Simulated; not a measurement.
## Ac: Boltzmann equation against the high-temperature formula — the program, plane waves and PAW

Space group Fm-3m (No. 225), 1 atom in the cell of the first input below: a = 4.004 Å, b = 4.004 Å, c = 4.004 Å, α = 60.00°, β = 60.00°, γ = 60.00°.

The cell was built from a prototype of a structure type listed for this element, relaxed without spin–orbit coupling to zero pressure (pressure 0.0 GPa with this functional, without spin–orbit coupling). Functional: PBE.

Input:

```yaml
crystal:
  lattice:
    - [0.0, 2.8315591799, 2.8315591799]
    - [2.8315591799, 0.0, 2.8315591799]
    - [2.8315591799, 2.8315591799, 0.0]
  atoms:
    - { symbol: Ac, position: [0.0, 0.0, 0.0] }
basis:
  ecutwfc: 600
  ecutrho_ratio: 5
kpoints:
  mp_grid: { grid: [12, 12, 12] }
hamiltonian:
  xc: pbe
scf:
  occupations: { method: methfessel_paxton, width: 0.2 }
output: {}
phonons:
  supercell: [3, 3, 3]
  qpath:
    path:
      - [[0.0, 0.0, 0.0], [0.5, 0.0, 0.5], [0.625, 0.25, 0.625]]
      - [[0.375, 0.375, 0.75], [0.0, 0.0, 0.0], [0.5, 0.5, 0.5], [0.5, 0.25, 0.75], [0.5, 0.0, 0.5]]
    npoints: 6
  electrical_resistivity: { mesh: [24, 24, 24], temperatures: [50, 100, 200, 300, 500] }
  superconductivity: { mesh: [24, 24, 24], eliashberg_equations: false }
  masses: [{ species: Ac, mass: 227.0 }]
```

```bash
dft run input.yaml --threads 8 --pin off --max-ram 15360MiB --backend cpu --events-out ev --progress --plain --runs-dir out
```

Time: 3.7 min on 8 threads of Intel(R) Xeon(R) Platinum 8488C (Sapphire Rapids), with other jobs on the host, peak memory 12 GiB.

λ_tr,xx from the finest mesh down: 1.234, 1.292, 0.884. The next coarser mesh moves the resistivity at 300 K by 3 % along the axis that moves most.

The run gives λ_tr,xx = 1.234 and a Drude plasma energy ħω_p,xx = 4.79 eV.

Estimate the resistivity along x at 300 K from the high-temperature formula.

ħ/τ = 2π λ_tr k_B T = 0.2004 eV and ρ = 1/(ε0 ω_p² τ) = 64.94 μΩ cm. The Boltzmann solution gives 61.91 μΩ cm, so the estimate is 5 % high.

| T (K) | ρ_xx (μΩ cm) | ρ_zz (μΩ cm) | formula, xx | R_H, field along x, y or z (10⁻¹¹ m³/C) |
| --- | --- | --- | --- | --- |
| 50 | 9.04 | 9.04 | 10.82 | 12.5 |
| 100 | 20.53 | 20.53 | 21.65 | 12.1 |
| 200 | 41.82 | 41.82 | 43.29 | 9.02* |
| 300 | 61.91 | 61.91 | 64.94 | 5.04* |
| 500 | 98.66 | 98.66 | 108.23 | -5.04 |

A star marks Hall coefficients that aren't converged: the next coarser mesh moves them by over a fifth (field along z at 300 K: 5.04 against 3.48). At 300 K the next coarser mesh moves R_H by up to 31 %.

At 50 K the solution is 0.84 times the linear formula, and at 500 K 0.91 times. The formula is meant for temperatures above the phonon energies and for bands that vary little within k_B T.

Caveats: no spin-orbit coupling, which matters for these elements; not converged in the fine mesh; small supercell, couplings not converged in it.

The Boltzmann resistivity lies below the linear formula at every temperature, but the relative gap is smallest at 200 K and widens on either side, which points to two different causes. On cooling, the phonons that scatter electrons freeze out, and the formula, which assumes classical phonon populations, overestimates the scattering. The heavy atoms and soft lattice of actinium keep this regime at low temperature. On heating, the growing shortfall probably reflects bands whose velocities and scattering rates vary within the thermal window, so that the more conductive states carry extra weight.

The Hall coefficient is positive at 50 and 100 K and negative at 500 K. This suggests competing electron-like and hole-like parts of the Fermi surface, plausible for mixed 7s–6d bands, whose balance shifts with temperature. It therefore can't be read as a carrier density, nor does its sign change imply a change of carrier type. Because the formula and the full solution share the same electron–phonon couplings, their closeness tests the transport approximation, not the absolute resistivity.
